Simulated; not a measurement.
All numbers below come from DFT PBE, scalar-relativistic, plane waves, PAW. Settings: cutoff 420 eV, Γ-centred meshes spaced at most about 0.3 Å⁻¹, and about 0.25 Å⁻¹ or finer for metals (2π included), Gaussian smearing. No spin polarisation.

Each guess is relaxed in cell and atoms at zero pressure, on a coarse mesh first where it starts far from rest and then on a converged one. The steps can't lower the symmetry of the start, but it can rise. Energies are static (0 K, no zero-point motion).

Two unrelaxed guesses for ScBiTe3S:

A.

```xyz
6
Lattice="6.5633 0.0000 0.0000 -3.2816 5.6840 0.0000 0.0000 0.0000 4.8256" Properties=species:S:1:pos:R:3 pbc="T T T"
Sc    0.0000    3.7893    0.0000
Bi    3.2817    1.8946    0.0000
Te    1.6328    4.7321    2.4128
Te   -1.6329    4.7321    2.4128
Te    0.0000    1.9038    2.4128
S     0.0000    0.0000    0.0000
```

B.

```xyz
6
Lattice="6.5633 0.0000 0.0000 -3.2816 5.6840 0.0000 0.0000 0.0000 4.8256" Properties=species:S:1:pos:R:3 pbc="T T T"
Sc    0.0000    0.0000    0.0000
Bi    3.2817    1.8946    0.0000
Te    1.6328    4.7321    2.4128
Te   -1.6329    4.7321    2.4128
Te    0.0000    1.9038    2.4128
S     0.0000    3.7893    0.0000
```

Task: Do they relax into the same structure? If not, which is lower?

Result: Yes. Both fall into one structure. A: P-6m2 at 30.0 Å³/atom → P-6m2 at 27.6 Å³/atom; B: P-6m2 at 30.0 Å³/atom → P-6m2 at 27.6 Å³/atom. Conventional cell: a = 6.096 Å, c = 5.144 Å. Sc is surrounded by 6 Te at 3.12 Å, 3 Bi at 3.52 Å and 3 S at 3.52 Å; Bi has 3 Sc at 3.52 Å, 3 S at 3.52 Å and 12 Te at 3.99 Å; Te is surrounded by 4 Te at 3.05 Å, 2 Sc at 3.12 Å, 2 S at 3.12 Å and 4 Bi at 3.99 Å; around S lie 6 Te at 3.12 Å, 3 Sc at 3.52 Å and 3 Bi at 3.52 Å.

```cif
data_structure
_symmetry_space_group_name_H-M 'P-6m2'
_symmetry_Int_Tables_number 187
_cell_length_a 6.0960
_cell_length_b 6.0960
_cell_length_c 5.1440
_cell_angle_alpha 90.000
_cell_angle_beta 90.000
_cell_angle_gamma 120.000
_cell_volume 165.55
loop_
_atom_site_label
_atom_site_type_symbol
_atom_site_symmetry_multiplicity
_atom_site_Wyckoff_symbol
_atom_site_fract_x
_atom_site_fract_y
_atom_site_fract_z
_atom_site_occupancy
Sc1 Sc 1 a 0.00000 0.00000 0.00000 1
Bi1 Bi 1 c 0.33333 0.66667 0.00000 1
Te1 Te 3 k 0.33324 0.16662 0.50000 1
S1 S 1 e 0.66667 0.33333 0.00000 1
```

Ends held by symmetry can be saddle points. This end isn't the lowest form computed: that has space group P4/mmm (No. 123) and lies 76 meV/atom below it. Even the lowest of the cells shown lies +0.10 eV/atom against the elements. These runs have no spin–orbit coupling, which can matter for Bi and Te. Some types were kept out of the candidates beforehand, so the set may lack a known form.
